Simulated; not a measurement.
## What a trial cell of As₄Se relaxes into

Theory: DFT PBE, scalar-relativistic, plane waves, PAW. Cutoff 420 eV, Gaussian smearing, Γ-centred meshes. Cell and atoms relax first on a coarse mesh, the cell is then made exact in the group found at 0.06 to 0.08 Å, and last on a converged mesh; the steps can't lower the symmetry of their start. No spin polarisation.

This trial cell of As₄Se was written down by chemical analogy (R-3m, No. 166). Its size is a guess.

```cif
data_structure
_symmetry_space_group_name_H-M 'R-3m:H'
_symmetry_Int_Tables_number 166
_cell_length_a 3.8000
_cell_length_b 3.8000
_cell_length_c 56.6000
_cell_angle_alpha 90.000
_cell_angle_beta 90.000
_cell_angle_gamma 120.000
_cell_volume 707.81
loop_
_atom_site_label
_atom_site_type_symbol
_atom_site_symmetry_multiplicity
_atom_site_Wyckoff_symbol
_atom_site_fract_x
_atom_site_fract_y
_atom_site_fract_z
_atom_site_occupancy
As1 As 6 c 0.66667 0.33333 0.08833 1
As2 As 6 c 0.33333 0.66667 0.11167 1
As3 As 6 c 0.00000 0.00000 0.15500 1
As4 As 6 c 0.33333 0.66667 0.01667 1
Se1 Se 6 c 0.00000 0.00000 0.04500 1
```

Energies over the elements count from the elements' standard structures at the same level, with no fitted energy shifts.

Q: Which structure results?

A: The symmetry stays R-3m (No. 166). The volume per atom shrinks by 7.6 %, from 23.6 to 21.8 Å³. The shortest distance goes from 2.56 Å (As–As) to 2.57 Å (As–As). Conventional cell: a = 3.830 Å, c = 51.497 Å. As on its first site has 3 As at 2.58 Å and 3 Se at 3.00 Å; As on its second site has 3 As at 2.58 Å and 3 As at 3.13 Å; around As on its third site lie 3 As at 2.57 Å and 3 As at 3.13 Å; As on its fourth site has 3 As at 2.65 Å and 3 Se at 2.75 Å; Se has 3 As at 2.75 Å and 3 As at 3.00 Å.

Space group R-3m:H (No. 166). a = 3.830 Å, b = 3.830 Å, c = 51.497 Å, α = 90.00°, β = 90.00°, γ = 120.00°
```
atom  site  symmetry       x       y       z
  As    6c        3m  0.0000  0.0000  0.7519
  As    6c        3m  0.6667  0.3333  0.7777
  As    6c        3m  0.3333  0.6667  0.8206
  As    6c        3m  0.6667  0.3333  0.6808
  Se    6c        3m  0.3333  0.6667  0.7125
```

Q: How does it come out in energy, and is it a metal?

A: The formation energy is +0.08 eV/atom and the gap on the 12×12×12 mesh of the 10-atom cell is 0 eV (a metal).

A positive value: parting into the elements would lower its energy.

The last run used Gaussian smearing of 0.10 eV. Weakly bound directions are ill-defined at this level, which has no dispersion term. The reference forms of As and Se are held partly by dispersion forces, which this level lacks. Symmetry constrained the relaxation, so the result can be a saddle point.

Timing: of two of the runs behind this (PBE cell relaxation; inputs of 10 atoms), the shorter took 75 s of wall time and the longer 7 min, on 1 to 4 threads of Intel Xeon 6975P-C (Granite Rapids). Launch command of the longer: `dft run input.yaml --threads 4 --pin off --max-ram 10240MiB --backend cpu --events-out ev --progress --plain --runs-dir out`. The hosts were shared with other jobs. The program was a development build.
